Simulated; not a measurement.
# ZnSe (P6_3mc): how far a G0W0 gap depends on its settings, part 2 of 3

Plane waves. Earlier steps stand in the parts before.

### Step 3. 342 empty bands, 140 eV

input.yaml reads:

```yaml
crystal:
  lattice:
    - [3.9997796084, 0.0, 0.0]
    - [-1.9998898042, 3.4639107504, 0.0]
    - [0.0, 0.0, 6.5694959689]
  atoms:
    - { symbol: Zn, position: [0.3333333333, 0.6666666667, 0.000465413] }
    - { symbol: Zn, position: [0.6666666667, 0.3333333333, 0.500465413] }
    - { symbol: Se, position: [0.3333333333, 0.6666666667, 0.374534587] }
    - { symbol: Se, position: [0.6666666667, 0.3333333333, 0.874534587] }
kpoints:
  mp_grid: { grid: [6, 6, 2] }
hamiltonian:
  xc: pbe
scf:
  occupations: { method: fixed }
gw:
  n_empty_bands: 342
  ecut_chi: 140
  qp_bands: [v2, c2]
  qp_kpoints: band_edges
  screening: { model: contour_deformation }
```

Launch:

```bash
> dft run input.yaml --threads 2 --pin off --max-ram 3686MiB --backend cpu --events-out ev --progress --plain --runs-dir out
```

Log:

```text
Warning: RAYON_NUM_THREADS=2 ignored (pool sized by the plan → 2); use --threads N
Engine: dft, aarch64-unknown-linux-gnu
Pseudopotentials: kind: paw
Pseudopotential: Zn, paw, valence charge 12, recommended cutoff 420 eV (normal), Zn.paw
Pseudopotential: Se, paw, valence charge 16, recommended cutoff 420 eV (normal), Se.paw
Functional definition: PBE
  parameter kappa = 0.804
  parameter beta = 0.06672455060314922
  exchange = pbe_x(kappa = kappa, mu = beta*pi^2/3)
  correlation = pbe_c(beta = beta)
Crystal: 4 atoms, lattice volume = 91.020 Å³
Basis set: ecut = 420 eV, 1785 PW (Γ)
Bands: 34, of which v1, the nominal top of the filled ones, is band 28 counted from 1 (27 counted from 0)
Symmetry: 12 space group operations
Space group: P63mc (ITA 186), of the structure as read, at distance tolerance 4.5e-5 Å
k-points: 14 of 72
Non-local potential: Zn, projectors of the file, l = 0: 2, l = 1: 2, l = 2: 3, l = 3: 1
Non-local potential: Se, projectors of the file, l = 0: 2, l = 1: 2, l = 2: 3, l = 3: 1
PAW form: soft (Blöchl's): semilocal exchange-correlation on the pseudo side does not see the compensation charge
PAW one-centre angular grid: Zn, 590 points (default); XC on 64 Gauss nodes
PAW one-centre angular grid: Se, 590 points (default); XC on 64 Gauss nodes
Initial density: superposition of atomic densities (neutral atoms: chi_scale 0, normalization atom), corrected by the library's trained network
Initial wavefunctions: pseudopotential atomic-orbital guess
Functional: x = pbe(κ = 0.804, μ = 0.2195149727645171), c = pbe(β = 0.06672455060314922)
SCF iter   1: F=—  HF=-17579.030425 eV  |F-HF|=—  |Δ(HF+E_count)|=         —  Δρ=6.68e-4  dr2=5.17e-4  ethr=1.77e-3  ⟨swp⟩=5.0  Hψ=1762  notcnv=0  defer=53
preconditioner: auto → Resta (q_TF=auto, 2.516 Å⁻¹)  ε∞=5.4  [insulator: Δε(μ)=1.327 eV  Ē_g=11.175 eV  n_scr=22 (ndim 8)  ℏωp=23.4 eV  f_vac=0.114  ε∞_Penn≈5.4]
SCF iter   2: F=—  HF=-17579.030325 eV  |F-HF|=—  |Δ(HF+E_count)|=   9.94e-5  Δρ=4.33e-4  dr2=2.47e-4  ethr=9.23e-7  ⟨swp⟩=2.0  Hψ=1006  notcnv=0  defer=56
SCF iter   3: F=—  HF=-17579.030414 eV  |F-HF|=—  |Δ(HF+E_count)|=   8.85e-5  Δρ=2.73e-4  dr2=4.47e-5  ethr=4.40e-7  ⟨swp⟩=2.0  Hψ=874  notcnv=0  defer=55
SCF iter   4: F=—  HF=-17579.030343 eV  |F-HF|=—  |Δ(HF+E_count)|=   7.07e-5  Δρ=9.22e-5  dr2=7.99e-6  ethr=7.99e-8  ⟨swp⟩=2.0  Hψ=845  notcnv=0  defer=24
SCF iter   5: F=—  HF=-17579.030340 eV  |F-HF|=—  |Δ(HF+E_count)|=   2.81e-6  Δρ=7.09e-5  dr2=3.26e-6  ethr=1.43e-8  ⟨swp⟩=2.0  Hψ=845  notcnv=0  defer=25
SCF iter   6: F=—  HF=-17579.030339 eV  |F-HF|=—  |Δ(HF+E_count)|=   1.03e-6  Δρ=1.83e-5  dr2=4.91e-7  ethr=5.82e-9  ⟨swp⟩=2.0  Hψ=677  notcnv=0  defer=24
SCF iter   7: F=-17579.030340 eV  HF=-17579.030340 eV  |F-HF|=2.91e-8  |Δ(HF+E_count)|=   5.60e-7  Δρ=6.60e-6  dr2=5.28e-8  ethr=1.79e-10  ⟨swp⟩=6.6  Hψ=2052  notcnv=0
SCF 1 converged in 7 iterations: F = -17579.030340 eV  dr2 = 5.28e-8
NSCF: frozen V_eff on 14 k-points
G₀W₀ screening: q 1/14
G₀W₀ screening: q 2/14 (q-point 11)
G₀W₀ screening: q 3/14 (q-point 12)
G₀W₀ screening: q 4/14 (q-point 3)
G₀W₀ screening: q 5/14 (q-point 4)
G₀W₀ screening: q 6/14 (q-point 5)
G₀W₀ screening: q 7/14 (q-point 6)
G₀W₀ screening: q 8/14 (q-point 9)
G₀W₀ screening: q 9/14 (q-point 10)
G₀W₀ screening: q 10/14 (q-point 7)
G₀W₀ screening: q 11/14 (q-point 8)
G₀W₀ screening: q 12/14 (q-point 13)
G₀W₀ screening: q 13/14 (q-point 14)
G₀W₀ screening: q 14/14 (q-point 2)
G₀W₀ self-energy: k 1/11
G₀W₀ self-energy: k 2/11
G₀W₀ self-energy: k 3/11
G₀W₀ self-energy: k 4/11
G₀W₀ self-energy: k 5/11
G₀W₀ self-energy: k 6/11
G₀W₀ self-energy: k 7/11
G₀W₀ self-energy: k 8/11
G₀W₀ self-energy: k 9/11
G₀W₀ self-energy: k 10/11
G₀W₀ self-energy: k 11/11
SCF converged after 7 iterations
Free energy (F): -17579.030340 eV
Harris-Foulkes:  -17579.030340 eV  (|F-HF|=2.91e-8)
Internal energy: -17579.030340 eV  (E = F + TS)
E sigma→0 (E₀):  -17579.030340 eV
Fermi energy:    6.807125 eV
--- Per-component energies (eV) ---
  E_band       = -762.706594
  E_kinetic    = 500.376032
  E_local      = -8796.461677  (includes V_loc(G=0)·N_el)
  E_nonlocal   = 36.771875
  E_hartree    = 4076.783556
  E_xc         = -483.037567
  E_vxc        = -300.631288  (∫ρ·V_xc dr)
  E_paw        = -7478.749628  (= ΣΔE_a)
  E_vpaw       = -356.318184  (= ΣTr[D̂ρ^β])
  E_aug_tail   = -0.001815  (compensation charges beyond the density's cutoff)
  E_ewald      = -5434.711116
  E_smearing   = -0.000000  (= −TS)
  E_closure    = -0.000000  (closes the sum)
  Σ components = -17579.030340   (vs F -17579.030340, Δ=0.00e0)
--- Band table (eV; the first three rows and the last of 14) ---
  k-point 0: bands = ["-40.0663", "-40.0663", "-40.0645", "-40.0645", "-40.0644", "-40.0644", "-40.0603", "-40.0603", "-40.0602", "-40.0602", "-6.4872", "-5.6979", "0.2465", "0.2567", "0.2567", "0.3217", "0.3217", "0.5875", "0.5875", "0.6387", "0.6387", "0.7683", "1.5433", "5.9087", "5.9087", "6.7190", "6.8071", "6.8071", "8.1407", "9.1532", "12.5089", "12.5089", "12.7836", "13.9396"]
  k-point 1: bands = ["-40.0663", "-40.0663", "-40.0645", "-40.0645", "-40.0645", "-40.0645", "-40.0603", "-40.0603", "-40.0603", "-40.0603", "-6.1236", "-6.1236", "0.2838", "0.2838", "0.2838", "0.2838", "0.2926", "0.2926", "0.6171", "0.6171", "0.6171", "0.6171", "3.7179", "3.7179", "6.3314", "6.3314", "6.3314", "6.3314", "9.6200", "9.6200", "13.0170", "13.0170", "13.0170", "13.0170"]
  k-point 2: bands = ["-40.0663", "-40.0662", "-40.0645", "-40.0645", "-40.0644", "-40.0644", "-40.0603", "-40.0603", "-40.0602", "-40.0602", "-6.3301", "-5.6123", "0.2554", "0.2752", "0.2823", "0.3437", "0.3598", "0.5716", "0.5878", "0.6014", "0.6438", "0.8006", "1.7608", "4.6243", "5.2572", "5.5168", "6.4683", "6.5771", "9.4721", "10.2105", "12.0564", "12.9527", "13.0047", "13.8717"]
  k-point 13: bands = ["-40.0661", "-40.0661", "-40.0645", "-40.0645", "-40.0644", "-40.0644", "-40.0602", "-40.0602", "-40.0602", "-40.0602", "-5.4842", "-5.4842", "0.3673", "0.3673", "0.3853", "0.3853", "0.5479", "0.5479", "0.5879", "0.5879", "0.8657", "0.8657", "1.9673", "1.9673", "3.7938", "3.7938", "5.4635", "5.4635", "10.5794", "10.5794", "12.7952", "12.7952", "13.8354", "13.8354"]
--- G₀W₀: contour deformation, 7 samples at zero and on the imaginary axis and 1 off it, 72 q-points, 342 empty bands' worth ---
  eigenvalues of the whole cell's RPA ε∞ on this k-mesh (on a slab, of 1 + 4πα/V) = 8.2854, 8.5292, 8.5292; static W/v taken at q = 0 is 0.119119
  bands read: the sum over 370 bands ends inside a degenerate multiplet in 2 slots, whose members it reads at an even weight; the widest, k=1: bands 369 to 372 (counted from 1) at 2/4 each
  gw.qp_kpoints: band_edges: 11 of 14 stored k-points solved, in 1 pass; an edge of the gap read off the rows below is read off those points alone
    valence top: of the k-points left out ik 8 came nearest to being solved in a further pass, in band 28 (counted from 1, as in the quasiparticle table): it holds the edge there only if its correction is more favourable than any solved in that band by at least 0.808 eV; those differ by 0.129 eV
    conduction bottom: of the k-points left out ik 8 came nearest to being solved in a further pass, in band 29 (counted from 1, as in the quasiparticle table): it holds the edge there only if its correction is more favourable than any solved in that band by at least 2.085 eV; those differ by 0.349 eV
    ik  band        ε_KS         Σx   Σc(E_QP)       V_xc       Z   E_QP_lin       E_QP  E_QP is
     0    27      6.8071   -21.6786     2.0475   -18.8190  0.7622     5.9732     5.9950  root
     0    28      6.8071   -21.6786     2.0475   -18.8190  0.7622     5.9732     5.9950  root
     0    29      8.1407    -9.8334    -3.8028   -13.8833  0.7900     8.3891     8.3878  root
     0    30      9.1532    -9.0004    -3.9021   -13.1332  0.7875     9.3851     9.3840  root
     1    27      6.3314   -20.9835     2.1646   -17.9712  0.7596     5.4582     5.4837  root
     1    28      6.3314   -20.9835     2.1646   -17.9712  0.7596     5.4582     5.4837  root
     1    29      9.6200    -9.1113    -4.0236   -13.3963  0.7845     9.8830     9.8815  root
     1    30      9.6200    -9.1113    -4.0236   -13.3963  0.7845     9.8830     9.8815  root
     2    27      6.4683   -21.2064     2.1962   -18.1649  0.7591     5.5975     5.6229  root
     2    28      6.5771   -21.3231     2.1060   -18.3878  0.7607     5.7242     5.7478  root
     2    29      9.4721   -10.5948    -3.8237   -14.6544  0.7800     9.7091     9.7079  root
     2    30     10.2105    -9.1278    -4.0550   -13.4265  0.7800    10.4556    10.4542  root
     3    27      6.0039   -20.5008     2.2312   -17.4054  0.7572     5.1121     5.1398  root
     3    28      6.0039   -20.5008     2.2312   -17.4054  0.7572     5.1121     5.1398  root
     3    29     10.5441    -9.3200    -4.2258   -13.8408  0.7761    10.8413    10.8391  root
     3    30     10.5441    -9.3200    -4.2258   -13.8408  0.7761    10.8413    10.8391  root
     4    27      5.7215   -20.0262     2.2889   -16.8609  0.7548     4.8155     4.8451  root
     4    28      6.1289   -20.6753     2.2252   -17.5924  0.7574     5.2443     5.2713  root
     4    29     10.0943    -8.3277    -3.9031   -12.3887  0.7853    10.2528    10.2522  root
     4    30     10.3071    -9.2050    -4.1746   -13.6586  0.7783    10.5880    10.5861  root
     5    27      5.4494   -19.7287     2.3568   -16.4834  0.7522     4.5296     4.5609  root
     5    28      5.4494   -19.7287     2.3568   -16.4834  0.7522     4.5296     4.5609  root
     5    29     10.0894    -8.3338    -3.9623   -12.4641  0.7846    10.2581    10.2575  root
     5    30     10.0894    -8.3338    -3.9623   -12.4641  0.7846    10.2581    10.2575  root
     6    27      5.0993   -19.4686     2.4677   -16.0892  0.7495     4.1530     4.1876  root
     6    28      5.9194   -20.3609     2.2724   -17.2202  0.7558     5.0226     5.0510  root
     6    29      9.9061    -8.2247    -3.7827   -12.1142  0.7878    10.0132    10.0129  root
     6    30     10.3730    -9.0085    -4.1855   -13.4813  0.7793    10.6623    10.6603  root
     7    27      5.2046   -19.3492     2.4032   -16.0498  0.7497     4.2759     4.3086  root
     7    28      5.2046   -19.3492     2.4032   -16.0498  0.7497     4.2759     4.3086  root
     7    29      9.7228    -8.3933    -3.8597   -12.3945  0.7870     9.8647     9.8643  root
     7    30      9.7228    -8.3933    -3.8597   -12.3945  0.7870     9.8647     9.8643  root
    11    27      5.3409   -19.4169     2.3543   -16.1795  0.7510     4.4268     4.4578  root
    11    28      5.3409   -19.4169     2.3543   -16.1795  0.7510     4.4268     4.4578  root
    11    29     10.4046    -8.7677    -4.0606   -13.0350  0.7804    10.6122    10.6112  root
    11    30     10.4046    -8.7677    -4.0606   -13.0350  0.7804    10.6122    10.6112  root
    12    27      4.4796   -19.1733     2.6937   -15.5510  0.7407     3.5119     3.5511  root
    12    28      4.7007   -19.8907     2.7902   -16.1592  0.7408     3.7188     3.7594  root
    12    29     10.6952    -6.4595    -3.7123   -10.1181  0.7909    10.6415    10.6414  root
    12    30     12.2516   -10.0164    -4.8679   -15.3286  0.7495    12.7022    12.6958  root
    13    27      5.4635   -19.5295     2.3330   -16.3166  0.7519     4.5531     4.5836  root
    13    28      5.4635   -19.5295     2.3330   -16.3166  0.7519     4.5531     4.5836  root
    13    29     10.5794    -8.6344    -4.1850   -13.0677  0.7790    10.8293    10.8278  root
    13    30     10.5794    -8.6344    -4.1850   -13.0677  0.7790    10.8293    10.8278  root
```

Run time: 9 min. Hardware: 2 threads of Arm Neoverse V2, shared host; peak memory 1.1 GiB.

With 342 empty bands and 140 eV for the screening, the 6×6×2 mesh shows 1.33 eV for PBE and 2.39 eV for the quasiparticles (+1.06 eV). The renormalisation factors Z of the two edge bands lie between 0.74 and 0.79.

### Step 4. 628 empty bands, 210 eV

Changes to input.yaml since step 3:

```diff
@@ -17,4 +17,4 @@
 gw:
-  n_empty_bands: 342
-  ecut_chi: 140
+  n_empty_bands: 628
+  ecut_chi: 210
   qp_bands: [v2, c2]
```

Launch:

```bash
> dft run input.yaml --threads 2 --pin off --max-ram 3686MiB --backend cpu --events-out ev --progress --plain --runs-dir out
```

Log:

```text
Warning: RAYON_NUM_THREADS=2 ignored (pool sized by the plan → 2); use --threads N
Engine: dft, aarch64-unknown-linux-gnu
Pseudopotentials: kind: paw
Pseudopotential: Zn, paw, valence charge 12, recommended cutoff 420 eV (normal), Zn.paw
Pseudopotential: Se, paw, valence charge 16, recommended cutoff 420 eV (normal), Se.paw
Functional definition: PBE
  parameter kappa = 0.804
  parameter beta = 0.06672455060314922
  exchange = pbe_x(kappa = kappa, mu = beta*pi^2/3)
  correlation = pbe_c(beta = beta)
Crystal: 4 atoms, lattice volume = 91.020 Å³
Basis set: ecut = 420 eV, 1785 PW (Γ)
Bands: 34, of which v1, the nominal top of the filled ones, is band 28 counted from 1 (27 counted from 0)
Symmetry: 12 space group operations
Space group: P63mc (ITA 186), of the structure as read, at distance tolerance 4.5e-5 Å
k-points: 14 of 72
Non-local potential: Zn, projectors of the file, l = 0: 2, l = 1: 2, l = 2: 3, l = 3: 1
Non-local potential: Se, projectors of the file, l = 0: 2, l = 1: 2, l = 2: 3, l = 3: 1
PAW form: soft (Blöchl's): semilocal exchange-correlation on the pseudo side does not see the compensation charge
PAW one-centre angular grid: Zn, 590 points (default); XC on 64 Gauss nodes
PAW one-centre angular grid: Se, 590 points (default); XC on 64 Gauss nodes
Initial density: superposition of atomic densities (neutral atoms: chi_scale 0, normalization atom), corrected by the library's trained network
Initial wavefunctions: pseudopotential atomic-orbital guess
Functional: x = pbe(κ = 0.804, μ = 0.2195149727645171), c = pbe(β = 0.06672455060314922)
SCF iter   1: F=—  HF=-17579.030425 eV  |F-HF|=—  |Δ(HF+E_count)|=         —  Δρ=6.68e-4  dr2=5.17e-4  ethr=1.77e-3  ⟨swp⟩=5.0  Hψ=1762  notcnv=0  defer=53
preconditioner: auto → Resta (q_TF=auto, 2.516 Å⁻¹)  ε∞=5.4  [insulator: Δε(μ)=1.327 eV  Ē_g=11.175 eV  n_scr=22 (ndim 8)  ℏωp=23.4 eV  f_vac=0.114  ε∞_Penn≈5.4]
SCF iter   2: F=—  HF=-17579.030325 eV  |F-HF|=—  |Δ(HF+E_count)|=   9.94e-5  Δρ=4.33e-4  dr2=2.47e-4  ethr=9.23e-7  ⟨swp⟩=2.0  Hψ=1006  notcnv=0  defer=56
SCF iter   3: F=—  HF=-17579.030414 eV  |F-HF|=—  |Δ(HF+E_count)|=   8.85e-5  Δρ=2.73e-4  dr2=4.47e-5  ethr=4.40e-7  ⟨swp⟩=2.0  Hψ=874  notcnv=0  defer=55
SCF iter   4: F=—  HF=-17579.030343 eV  |F-HF|=—  |Δ(HF+E_count)|=   7.07e-5  Δρ=9.22e-5  dr2=7.99e-6  ethr=7.99e-8  ⟨swp⟩=2.0  Hψ=845  notcnv=0  defer=24
SCF iter   5: F=—  HF=-17579.030340 eV  |F-HF|=—  |Δ(HF+E_count)|=   2.81e-6  Δρ=7.09e-5  dr2=3.26e-6  ethr=1.43e-8  ⟨swp⟩=2.0  Hψ=845  notcnv=0  defer=25
SCF iter   6: F=—  HF=-17579.030339 eV  |F-HF|=—  |Δ(HF+E_count)|=   1.03e-6  Δρ=1.83e-5  dr2=4.91e-7  ethr=5.82e-9  ⟨swp⟩=2.0  Hψ=677  notcnv=0  defer=24
SCF iter   7: F=-17579.030340 eV  HF=-17579.030340 eV  |F-HF|=2.91e-8  |Δ(HF+E_count)|=   5.60e-7  Δρ=6.60e-6  dr2=5.28e-8  ethr=1.79e-10  ⟨swp⟩=6.6  Hψ=2052  notcnv=0
SCF 1 converged in 7 iterations: F = -17579.030340 eV  dr2 = 5.28e-8
NSCF: frozen V_eff on 14 k-points
G₀W₀ screening: q 1/14
G₀W₀ screening: q 2/14 (q-point 11)
G₀W₀ screening: q 3/14 (q-point 12)
G₀W₀ screening: q 4/14 (q-point 3)
G₀W₀ screening: q 5/14 (q-point 4)
G₀W₀ screening: q 6/14 (q-point 5)
G₀W₀ screening: q 7/14 (q-point 6)
G₀W₀ screening: q 8/14 (q-point 9)
G₀W₀ screening: q 9/14 (q-point 10)
G₀W₀ screening: q 10/14 (q-point 7)
```

Wall time 31 min (2 threads of Arm Neoverse V2, shared host).

Time ran out before the end; no value is taken from it.

(Continued in part 3 of 3.)
